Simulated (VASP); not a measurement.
# Al2GaN3 (P6_3mc) in VASP: a series of runs, part 2 of 2

VASP 6.6.1.

**4. Single point, r2SCAN**

INCAR

```
PREC = Accurate
ENCUT = 520
EDIFF = 1E-6
ISMEAR = 0
SIGMA = 0.03
LREAL = False
LASPH = True
NELM = 150
ALGO = Normal
ISIF = 2
LWAVE = False
LCHARG = False
METAGGA = R2SCAN
LMIXTAU = True
NBANDS = 46
KPAR = 4
```

KPOINTS

```
regular mesh
0
Gamma
  10 10 2
```

POSCAR

```
Al2GaN3                                 
1.0
    3.1572031821      0.0000000000      0.0000000000
   -1.5786015961      2.7342181654      0.0000000000
    0.0000000000      0.0000000000     15.3054311272
  Al              Ga              N             
     4     2     6
Direct
     0.6666666699999979    0.3333333300000021    0.1684091910847059
     0.6666666699999979    0.3333333300000021    0.8317464675985846
     0.3333333300000021    0.6666666699999979    0.6684091910847059
     0.3333333300000021    0.6666666699999979    0.3317464675985846
     0.3333333300000021    0.6666666699999979    0.0006710384157103
     0.6666666699999979    0.3333333300000021    0.5006710384157103
     0.3333333300000021    0.6666666699999979    0.1304555106019123
     0.3333333300000021    0.6666666699999979    0.7932283976455352
     0.6666666699999979    0.3333333300000021    0.9565040446535491
     0.6666666699999979    0.3333333300000021    0.6304555106019123
     0.6666666699999979    0.3333333300000021    0.2932283976455352
     0.3333333300000021    0.6666666699999979    0.4565040446535491
```

Potentials or basis: VASP PAW PBE potentials, release 64 (Al, Ga_d, N).

Command:

```
cat potpaw_PBE.64/Al/POTCAR potpaw_PBE.64/Ga_d/POTCAR potpaw_PBE.64/N/POTCAR > POTCAR
mpirun -np 4 vasp_std > vasp.out
```

OUTCAR:

```text
PREC = Accurate
   ENCUT = 520
   EDIFF = 1E-6
   ISMEAR = 0
   LREAL = False
   LASPH = True
   NELM = 150
   ISIF = 2
   METAGGA = R2SCAN

 ion  position               nearest neighbor table
   1  0.667  0.333  0.168-  11 1.91   7 1.91   7 1.91   7 1.91   4 3.09   4 3.09   4 3.09
   2  0.667  0.333  0.832-   9 1.91   8 1.92   8 1.92   8 1.92   3 3.09   3 3.09   3 3.09
   3  0.333  0.667  0.668-   8 1.91  10 1.91  10 1.91  10 1.91   2 3.09   2 3.09   2 3.09
   4  0.333  0.667  0.332-  12 1.91  11 1.92  11 1.92  11 1.92   1 3.09   1 3.09   1 3.09
   5  0.333  0.667  0.001-   9 1.94   9 1.94   9 1.94   7 1.99
   6  0.667  0.333  0.501-  12 1.94  12 1.94  12 1.94  10 1.99
   7  0.333  0.667  0.130-   1 1.91   1 1.91   1 1.91   5 1.99
   8  0.333  0.667  0.793-   3 1.91   2 1.92   2 1.92   2 1.92
   9  0.667  0.333  0.957-   2 1.91   5 1.94   5 1.94   5 1.94
  10  0.667  0.333  0.630-   3 1.91   3 1.91   3 1.91   6 1.99
  11  0.667  0.333  0.293-   1 1.91   4 1.92   4 1.92   4 1.92
  12  0.333  0.667  0.457-   4 1.91   6 1.94   6 1.94   6 1.94

  LATTYP: Found a hexagonal cell.
 ALAT       =     3.1572031821
 C/A-ratio  =     4.8477814839

  Lattice vectors:

 A1 = (   3.1572031821,   0.0000000000,   0.0000000000)
 A2 = (  -1.5786015961,   2.7342181654,   0.0000000000)
 A3 = (   0.0000000000,   0.0000000000,  15.3054311272)

Analysis of symmetry for initial positions (statically):
=====================================================================
 Subroutine PRICEL returns:
 Original cell was already a primitive cell.

 Routine SETGRP: Setting up the symmetry group for a
 hexagonal supercell.

 Subroutine GETGRP returns: Found 12 space group operations
 (whereof  6 operations were pure point group operations)
 out of a pool of 24 trial point group operations.

The static configuration has the point symmetry C_3v.
 The point group associated with its full space group is C_6v.

Analysis of symmetry for dynamics (positions and initial velocities):
[... 165 lines left out ...]
  energy-cutoff  :      520.00
  volume of cell :      132.12
 maximum number of plane-waves:      3584
 NGX is ok and might be reduce to    24
   NGX = 11   NGY = 11   NGZ = 57

 number of electron      68.0000029 magnetization

 Free energy of the ion-electron system (eV)
  ---------------------------------------------------
  ext. energy  EPLUGINS =         0.00000000
  ---------------------------------------------------
  free energy    TOTEN  =      -120.59678217 eV

  energy without entropy =     -120.59678217  energy(sigma->0) =     -120.59678217

 E-fermi :   5.6291     XC(G=0): -11.7273

 val. band max:        5.4943240734   @ k =   0.0000   0.0000   0.0000
 cond. band min:       9.0474011347   @ k =   0.0000   0.0000   0.0000
 fundamental gap:      3.5530770613
 Fermi energy:         5.6291139919

 k-point     1 :       0.0000    0.0000    0.0000
  band No.  band energies     occupation
      1     -10.7373      2.00000
      2     -10.4845      2.00000
      3     -10.2794      2.00000
      4      -9.8610      2.00000
      5      -9.2313      2.00000
      6      -9.1594      2.00000
[... 1165 lines left out ...]
     45      15.5894      0.00000
     46      15.5894      0.00000

 [... further k-points ...]

------------------------ aborting loop because EDIFF is reached ----------------------------------------

  FORCE on cell =-STRESS in cart. coord.  units (eV):
  Direction    XX          YY          ZZ          XY          YZ          ZX
  --------------------------------------------------------------------------------------
  -------------------------------------------------------------------------------------
  Total       -4.0531786     -4.0531787     -4.0507677      0.0000000      0.0000000      0.0000000
  in kB      -49.1501745    -49.1501747    -49.1209391      0.0000001      0.0000000      0.0000000
  external PRESSURE =     -49.1404294 kB  Pullay stress =       0.0000000 kB

 VOLUME and BASIS-vectors are now :
 -----------------------------------------------------------------------------
  energy-cutoff  :      520.00
  volume of cell :      132.12
      direct lattice vectors                 reciprocal lattice vectors
     3.157203182  0.000000000  0.000000000     0.316736029  0.182867632  0.000000000
    -1.578601596  2.734218165  0.000000000     0.000000000  0.365735263  0.000000000
     0.000000000  0.000000000 15.305431127     0.000000000  0.000000000  0.065336284

 POSITION                                       TOTAL-FORCE (eV/Angst)
 -----------------------------------------------------------------------------------
      1.57860      0.91141      2.57758         0.000000     -0.000000      0.004573
      1.57860      0.91141     12.73024        -0.000000     -0.000000      0.045060
     -0.00000      1.82281     10.23029        -0.000000     -0.000000      0.004573
     -0.00000      1.82281      5.07752        -0.000000     -0.000000      0.045060
     -0.00000      1.82281      0.01027        -0.000000      0.000000     -0.037479
      1.57860      0.91141      7.66299         0.000000     -0.000000     -0.037479
     -0.00000      1.82281      1.99668        -0.000000      0.000000     -0.025359
     -0.00000      1.82281     12.14070        -0.000000      0.000000     -0.015611
      1.57860      0.91141     14.63971        -0.000000     -0.000000      0.028816
      1.57860      0.91141      9.64939        -0.000000     -0.000000     -0.025359
      1.57860      0.91141      4.48799         0.000000     -0.000000     -0.015611
     -0.00000      1.82281      6.98699         0.000000      0.000000      0.028816
 -----------------------------------------------------------------------------------
    total drift:                               -0.000026      0.000019     -0.010403

  FREE ENERGIE OF THE ION-ELECTRON SYSTEM (eV)
  ---------------------------------------------------
  free  energy   TOTEN  =      -120.5967821724 eV

  energy  without entropy=     -120.5967821724  energy(sigma->0) =     -120.59678217
```

OSZICAR:

```text
N       E                     dE             d eps       ncg     rms          rms(c)
DAV:   1     0.662463506832E+03    0.66246E+03   -0.30924E+04  2946   0.205E+03
DAV:   2    -0.142189034824E+02   -0.67668E+03   -0.62690E+03  2934   0.602E+02
DAV:   3    -0.138911992669E+03   -0.12469E+03   -0.12219E+03  2852   0.184E+02
[... 22 lines left out ...]
DAV:  26    -0.120596783478E+03    0.60733E-05   -0.26941E-07  1516   0.574E-03    0.239E-03
DAV:  27    -0.120596786475E+03   -0.29972E-05   -0.27341E-07  1486   0.471E-03    0.149E-03
DAV:  28    -0.120596779351E+03    0.71245E-05   -0.31285E-07  1462   0.368E-03    0.839E-04
DAV:  29    -0.120596783748E+03   -0.43969E-05   -0.12978E-07  1450   0.376E-03    0.345E-04
DAV:  30    -0.120596782366E+03    0.13820E-05   -0.65363E-08  1426   0.150E-03    0.147E-04
DAV:  31    -0.120596782172E+03    0.19335E-06   -0.24757E-08  1432   0.109E-03
   1 F= -.12059678E+03 E0= -.12059678E+03  d E =-.290550E-12
```

stdout:

```text
POSCAR found type information on POSCAR AlGaN
 POSCAR found :  3 types and      12 ions
 scaLAPACK will be used
 -----------------------------------------------------------------------------
|                                                                             |
|                                                                             |
|     You enforced a specific xc type in the INCAR file but a different       |
|     I HOPE YOU KNOW WHAT YOU ARE DOING!                                     |
|                                                                             |
 -----------------------------------------------------------------------------

 LDA part: xc-table for (None), standard interpolation
 POSCAR, INCAR and KPOINTS ok, starting setup
 FFT: planning ... GRIDC
 FFT: planning ... GRID_SOFT
 FFT: planning ... GRID
 WAVECAR not read
 entering main loop
```

Run time: 2.8 min. Hardware: 4 MPI ranks of AMD EPYC 9R45 (Zen 5), shared host; peak memory 0.35 GiB.

What came out:

* Free energy: -120.5968 eV
* Pressure: -4.9 GPa
* Largest force: 0.045 eV/Å
* Band gap on the k mesh: 3.55 eV, direct

Forces in eV/Å, atoms in the order of the input:
```
Al   0.000  0.000  0.005
Al   0.000  0.000  0.045
Al   0.000  0.000  0.005
Al   0.000  0.000  0.045
Ga   0.000  0.000 -0.037
Ga   0.000  0.000 -0.037
N    0.000  0.000 -0.025
N    0.000  0.000 -0.016
N    0.000  0.000  0.029
N    0.000  0.000 -0.025
N    0.000  0.000 -0.016
N    0.000  0.000  0.029
```

Caveat: the PAW data sets were made with another functional, which shifts forces and pressure a little.
